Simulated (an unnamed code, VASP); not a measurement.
**TePt in VASP and in the unnamed code**

The input INCAR:

```
ALGO = Normal
EDIFF = 1E-7
ENCUT = 520
GGA = PE
ISIF = 2
ISMEAR = -1
LASPH = True
LCHARG = False
LREAL = False
LWAVE = False
NBANDS = 15
NELM = 80
PREC = Accurate
SIGMA = 0.05
```

Contents of KPOINTS:

```
k-points
0
Gamma
  9 9 9
```

Contents of POSCAR:

```
TePt
1.0
    0.0000000000      3.0355999660      3.0355999660
    3.0355999660      0.0000000000      3.0355999660
    3.0355999660      3.0355999660      0.0000000000
Pt Te
1 1
Direct
    0.0000000000      0.0000000000      0.0000000000
    0.2500000000      0.2500000000      0.2500000000
```

Input for the unnamed code:

```yaml
crystal:
  lattice:
    - [0.0, 3.035599966, 3.035599966]
    - [3.035599966, 0.0, 3.035599966]
    - [3.035599966, 3.035599966, 0.0]
  atoms:
    - { symbol: Pt, position: [0.0, 0.0, 0.0] }
    - { symbol: Te, position: [0.25, 0.25, 0.25] }
kpoints:
  mp_grid: { grid: [9, 9, 9] }
scf:
  occupations: { method: fermi_dirac, width: 0.05 }
hamiltonian:
  xc: pbe
  pseudopotentials: { kind: all_electron, lapw: { basis_error: 0.0005 } }
output:
  forces: true
  stress: true
  eigenvalues: true
```

Change from the starting cell: volume scaled by 1.02.

Alike in both runs: task single point; functional PBE; k mesh 9 × 9 × 9; occupations fermi-dirac, width 0.05 eV; no spin polarisation.

|  | VASP | unnamed code |
| --- | --- | --- |
| version | VASP 6.6.1 | unnamed code |
| potentials or method | VASP PAW PBE potentials, release 64 (Pt, Te) | all-electron LAPW, scalar-relativistic |
| plane-wave cutoff (eV) | 520 | see its input |

```csv
,VASP,unnamed code,unnamed code less VASP
pressure (GPa),-1.8,-1.6,+0.24
```

The unnamed code ran all-electron here, so the differences hold the error of VASP's frozen core and of both bases.

Spin-orbit coupling is left out, which matters for the levels of Pt, Te.
